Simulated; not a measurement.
## 5 guesses for Rb3Sr3Pb2 and where they end

Method: DFT PBE, scalar-relativistic, plane waves, PAW. All cells share a 420 eV cutoff and Γ-centred k meshes spaced about 0.3 Å⁻¹ or finer (0.25 for metals, 2π included). No spin polarisation in the final relaxations.

Each guess was relaxed in cell and atoms at zero pressure, within the symmetry of its start. These are static total energies at zero pressure. Coordination counts all near atoms (those within 1.25 times the shortest distance at each site; a plus sign parts nearer from farther groups; a slash parts the counts of unlike sites).

| guess | made from | start group | V start (Å³/atom) | end group | V end (Å³/atom) | coordination at the end | gap on mesh (eV) | E over the lowest end (meV/atom) |
| --- | --- | --- | --- | --- | --- | --- | --- | --- |
| 1 | random cell | P-62m | 37.3 | P-62m | 53.0 | Rb 6+4, Sr 2+2, Pb 4+3 | 0 | 0 |
| 2 | Nb2Al3Ga3 type | P-4m2 | 32.6 | P-4m2 | 46.5 | Rb 12, Sr 12, Pb 8+4 | 0 | 51 |
| 3 | Pr2Tl3In3 type | Pmmm | 32.8 | Pmmm | 45.8 | Rb 12/4+8/8+4, Sr 12/8+4, Pb 12 | 0 | 40 |
| 4 | Mn3Fe3Ge2 type | P-6m2 | 30.4 | P-6m2 | 45.7 | Rb 12, Sr 12, Pb 12 | 0 | 14 |
| 5 | Ti3In3Rh2 type | P-62m | 33.9 | ? | ? | ? | ? | ? |

Guess 5 as it starts:

```cif
data_structure
_symmetry_space_group_name_H-M 'P-62m'
_symmetry_Int_Tables_number 189
_cell_length_a 9.0524
_cell_length_b 9.0524
_cell_length_c 3.8218
_cell_angle_alpha 90.000
_cell_angle_beta 90.000
_cell_angle_gamma 120.000
_cell_volume 271.22
loop_
_atom_site_label
_atom_site_type_symbol
_atom_site_symmetry_multiplicity
_atom_site_Wyckoff_symbol
_atom_site_fract_x
_atom_site_fract_y
_atom_site_fract_z
_atom_site_occupancy
Rb1 Rb 3 g 0.41893 0.00000 0.50000 1
Sr1 Sr 3 f 0.76327 0.00000 0.00000 1
Pb1 Pb 2 c 0.33333 0.66667 0.00000 1
```

Question: Fill in the missing row: what does this guess relax into, and where does it rank?

Answer: It ends in space group P-62m (No. 189), with a = 9.073 Å, c = 6.389 Å, 56.9 Å³/atom and no gap. It lies 39 meV/atom over the lowest end, above guess 4 and within the noise of guess 3. Counting all near atoms, this end has Rb 14, Sr 2, Pb 3 and the lowest (guess 1) has Rb 6+4, Sr 2+2, Pb 4+3.

```yaml
crystal:
  lattice:
    - [9.07269, 0.00000, 0.00000]
    - [-4.53635, 7.85718, 0.00000]
    - [0.00000, 0.00000, 6.38873]
  atoms:
    - { symbol: Rb, position: [0.40582, 0.00000, 0.50000] }
    - { symbol: Rb, position: [0.59418, 0.59418, 0.50000] }
    - { symbol: Rb, position: [0.00000, 0.40582, 0.50000] }
    - { symbol: Sr, position: [0.72165, 0.00000, 0.00000] }
    - { symbol: Sr, position: [0.27835, 0.27835, 0.00000] }
    - { symbol: Sr, position: [0.00000, 0.72165, 0.00000] }
    - { symbol: Pb, position: [0.33333, 0.66667, 0.00000] }
    - { symbol: Pb, position: [0.66667, 0.33333, 0.00000] }
```

Formation energies are uncorrected and refer to the elements' standard structures at the same level.

Question: Is the lowest end bound against the elements?

Answer: Yes: its formation energy is −0.08 eV/atom. A negative formation energy is needed for stability but isn't enough: competing phases decide.

For metals, differences of a few meV/atom aren't resolved. These runs have no spin–orbit coupling, which can matter for Pb. Cells relaxed within their symmetry can be saddle points. A lower structure may well exist outside this small set. Some types were kept out of the candidates beforehand, so the set may lack a known form.

Time and hardware: 10 of the runs behind this (PBE cell relaxation; inputs of 8 atoms) took 47 s to 11 min of wall time each (median 4 min), on one thread of Arm Neoverse V2. Launch command: `dft run input.yaml --threads 1 --pin off --max-ram 2560MiB --backend cpu --events-out ev --progress --plain --runs-dir out`. The hosts were shared, so the times are rough. The program was a development build.
